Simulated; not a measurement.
## PtI2 (CdI2-type structure)

Computed with an electronic-structure code (plane waves, PAW, 420 eV cutoff): PBEsol, scalar-relativistic, collinear spin, 10×10×6 k-mesh, Gaussian smearing of 0.05 eV. The datasets are the program's generated set soft_2.

```
Pt I
1.0
     4.09219    0.00000    0.00000
    -2.04610    3.54394    0.00000
     0.00000    0.00000    5.60244
Pt I
1 2
Direct
  0.00000 0.00000 0.00000
  0.33333 0.66667 0.26213
  0.66667 0.33333 0.73787
```

The start was a prototype's sites filled with these elements, not a measured cell.

Magnetic state: non-magnetic, site spin moments none.

Path: Γ–M–K–Γ–A–L–H–A | L–M | H–K, with Γ = (0.000, 0.000, 0.000), M = (0.500, 0.000, 0.000), K = (0.333, 0.333, 0.000), A = (0.000, 0.000, 0.500), L = (0.500, 0.000, 0.500), H = (0.333, 0.333, 0.500) in reciprocal vectors of the calculation's cell.

Is it a metal or an insulator, and if it has a gap, where are the band edges on this path?

A metal: bands cross the Fermi level.

Levels between -5 and 3 eV from the Fermi level at the path's named points (both spins alike):
| point | below E_F (eV) | above E_F (eV) |
| --- | --- | --- |
| Γ | -3.06 -3.06 -2.48 -2.06 -2.06 -0.90 -0.05 -0.05 | 2.27 2.60 |
| M | -4.87 -4.77 -4.54 -4.53 -4.10 -2.93 -2.70 -2.64 -0.46 | 0.77 2.93 |
| K | -4.48 -4.48 -3.40 -2.88 -2.04 -2.04 -0.86 -0.86 | 1.83 |
| A | -3.83 -3.09 -3.09 -2.58 -2.58 -2.23 | 0.71 0.71 |
| L | -4.52 -3.31 -2.98 -2.71 -2.61 -2.43 -0.37 | 0.23 2.45 |
| H | -4.78 -4.15 -4.15 -2.79 -2.36 -2.36 | 0.62 0.62 |

These numbers lack spin–orbit coupling. The starting moments died out; a magnetic state reached from other starts isn't excluded. The structure is layered, and this functional has no dispersion term, so the layers' spacing is poorly fixed, often too long, and so is what hangs on it. Compounds of this kind are often insulators, so the metal found may come from the functional, which lacks a U or exact exchange, or from the structure.

Timing: the run behind this (3 atoms in its input, 3 SCF iterations) took 40 s of wall time on 4 threads (processor not recorded). Launch command: `dft run input.yaml --threads 4 --pin off --max-ram 4096MiB --backend cpu --events-out ev --progress --plain --runs-dir out`. The program was a development build.
